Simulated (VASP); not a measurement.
# NiSi₂: Hubbard U by linear response

NiSi₂, Fm-3m (no. 225), 24 atoms in the cell. PBE, linear-response Hubbard U; PAW potentials Ni, Si (PBE set).

Shifted element: Ni; Shifted shell (l): 2; Cell repeated: 2 × 2 × 1; Shifts (eV): -0.2, 0.2; Shifts on single spins too: yes.

## Input

INCAR.step1:
```
PREC = Accurate ; ENCUT = 450
EDIFF = 1E-7 ; NELM = 200
ALGO = Normal ; ISMEAR = 0
SIGMA = 0.05 ; LREAL = False
LASPH = True ; LMAXMIX = 4
LORBIT = 11 ; LWAVE = True
LCHARG = True ; GGA = PE
ISPIN = 2 ; MAGMOM = 2 2 2 2 -2 -2 -2 -2 0 0 0 0 0 0 0 0 0 0 0 0 0 0 0 0
AMIX = 0.2 ; BMIX = 1E-4
AMIX_MAG = 0.8 ; BMIX_MAG = 1E-4
```

INCAR.step2, as INCAR.step1 but for:
```
- LWAVE = True
- LCHARG = True
+ LWAVE = False
+ LCHARG = False
+ LDAU = True
+ LDAUTYPE = 3
+ LDAUL = 2 -1 -1
+ LDAUU = -0.2 0 0
+ LDAUJ = -0.2 0 0
+ LDAUPRINT = 1
+ ISTART = 1
+ ICHARG = 11
```

INCAR.step3, as INCAR.step2 but for:
```
- ICHARG = 11
+ ICHARG = 1
```

INCAR.step4, as INCAR.step3 but for:
```
- LDAUU = -0.2 0 0
- LDAUJ = -0.2 0 0
- ICHARG = 1
+ LDAUU = 0.2 0 0
+ LDAUJ = 0.2 0 0
+ ICHARG = 11
```

INCAR.step5, as INCAR.step4 but for:
```
- ICHARG = 11
+ ICHARG = 1
```

INCAR.step6, as INCAR.step5 but for:
```
- LDAUU = 0.2 0 0
- LDAUJ = 0.2 0 0
- ICHARG = 1
+ LDAUU = -0.2 0 0
+ LDAUJ = 0 0 0
+ ICHARG = 11
```

INCAR.step7, as INCAR.step6 but for:
```
- ICHARG = 11
+ ICHARG = 1
```

INCAR.step8, as INCAR.step7 but for:
```
- LDAUU = -0.2 0 0
- ICHARG = 1
+ LDAUU = 0.2 0 0
+ ICHARG = 11
```

INCAR.step9, as INCAR.step8 but for:
```
- ICHARG = 11
+ ICHARG = 1
```

INCAR.step10, as INCAR.step9 but for:
```
- LDAUU = 0.2 0 0
- LDAUJ = 0 0 0
- ICHARG = 1
+ LDAUU = 0 0 0
+ LDAUJ = -0.2 0 0
+ ICHARG = 11
```

INCAR.step11, as INCAR.step10 but for:
```
- ICHARG = 11
+ ICHARG = 1
```

INCAR.step12, as INCAR.step11 but for:
```
- LDAUJ = -0.2 0 0
- ICHARG = 1
+ LDAUJ = 0.2 0 0
+ ICHARG = 11
```

INCAR.step13, as INCAR.step12 but for:
```
- ICHARG = 11
+ ICHARG = 1
```

KPOINTS:
```
k-points
0
Gamma
  3 3 3
```

POSCAR:
```
Si2Ni
1.0
    0.0000000000      5.4060000000      5.4060000000
    0.0000000000     -5.4060000000      5.4060000000
    5.4060000000      0.0000000000      0.0000000000
Ni Ni Si
1 7 16
Direct
    0.0000000000      0.0000000000      0.0000000000
    0.0000000000      0.5000000000      0.0000000000
    0.5000000000      0.0000000000      0.0000000000
    0.5000000000      0.5000000000      0.0000000000
    0.2500000000      0.2500000000      0.5000000000
    0.2500000000      0.7500000000      0.5000000000
    0.7500000000      0.2500000000      0.5000000000
    0.7500000000      0.7500000000      0.5000000000
    0.2500000000      0.0000000000      0.7500000000
    0.2500000000      0.5000000000      0.7500000000
    0.7500000000      0.0000000000      0.7500000000
    0.7500000000      0.5000000000      0.7500000000
    0.0000000000      0.2500000000      0.2500000000
    0.0000000000      0.7500000000      0.2500000000
    0.5000000000      0.2500000000      0.2500000000
    0.5000000000      0.7500000000      0.2500000000
    0.2500000000      0.0000000000      0.2500000000
    0.2500000000      0.5000000000      0.2500000000
    0.7500000000      0.0000000000      0.2500000000
    0.7500000000      0.5000000000      0.2500000000
    0.0000000000      0.2500000000      0.7500000000
    0.0000000000      0.7500000000      0.7500000000
    0.5000000000      0.2500000000      0.7500000000
    0.5000000000      0.7500000000      0.7500000000
```

Commands (each step's output is kept before the next begins):
```
cat potpaw_PBE.64/Ni/POTCAR potpaw_PBE.64/Ni/POTCAR potpaw_PBE.64/Si/POTCAR > POTCAR
cp INCAR.step1 INCAR
mpirun -np 4 vasp_std > vasp.out
cp CHGCAR CHGCAR.0
cp WAVECAR WAVECAR.0
cp INCAR.step2 INCAR
mpirun -np 4 vasp_std > vasp.out
cp CHGCAR.0 CHGCAR
cp WAVECAR.0 WAVECAR
cp INCAR.step3 INCAR
mpirun -np 4 vasp_std > vasp.out
cp CHGCAR.0 CHGCAR
cp WAVECAR.0 WAVECAR
cp INCAR.step4 INCAR
mpirun -np 4 vasp_std > vasp.out
cp CHGCAR.0 CHGCAR
cp WAVECAR.0 WAVECAR
cp INCAR.step5 INCAR
mpirun -np 4 vasp_std > vasp.out
cp CHGCAR.0 CHGCAR
cp WAVECAR.0 WAVECAR
cp INCAR.step6 INCAR
mpirun -np 4 vasp_std > vasp.out
cp CHGCAR.0 CHGCAR
cp WAVECAR.0 WAVECAR
cp INCAR.step7 INCAR
mpirun -np 4 vasp_std > vasp.out
cp CHGCAR.0 CHGCAR
cp WAVECAR.0 WAVECAR
cp INCAR.step8 INCAR
mpirun -np 4 vasp_std > vasp.out
cp CHGCAR.0 CHGCAR
cp WAVECAR.0 WAVECAR
cp INCAR.step9 INCAR
mpirun -np 4 vasp_std > vasp.out
cp CHGCAR.0 CHGCAR
cp WAVECAR.0 WAVECAR
cp INCAR.step10 INCAR
mpirun -np 4 vasp_std > vasp.out
cp CHGCAR.0 CHGCAR
cp WAVECAR.0 WAVECAR
cp INCAR.step11 INCAR
mpirun -np 4 vasp_std > vasp.out
cp CHGCAR.0 CHGCAR
cp WAVECAR.0 WAVECAR
cp INCAR.step12 INCAR
mpirun -np 4 vasp_std > vasp.out
cp CHGCAR.0 CHGCAR
cp WAVECAR.0 WAVECAR
cp INCAR.step13 INCAR
mpirun -np 4 vasp_std > vasp.out
```

## Result

- U (eV): 4.9
- U from spin-resolved response (eV): 4.7
- J from spin-resolved response (eV): 0.6
- Bare response (electrons/eV): 0.455
- Relaxed response (electrons/eV): 0.140

Electrons in the shifted shell, density kept fixed:

| Shift (eV) | Electrons |
|---|---|
| -0.20 | 8.358 |
| 0.00 | 8.452 |
| 0.20 | 8.540 |

Electrons in the shifted shell, density relaxed:

| Shift (eV) | Electrons |
|---|---|
| -0.20 | 8.424 |
| 0.00 | 8.452 |
| 0.20 | 8.480 |

Limits: The slopes are limited by the printed digits (0.001 electrons) and by how far each density was converged; images of the shifted atom lie 5.4 Å apart, and larger cells weren't run; one step of the last printed digit moves U by about 0.1 eV.

VASP 6.6.1 took 518 s on 4 cores (Intel Xeon 6975P-C (Granite Rapids)), a shared host.
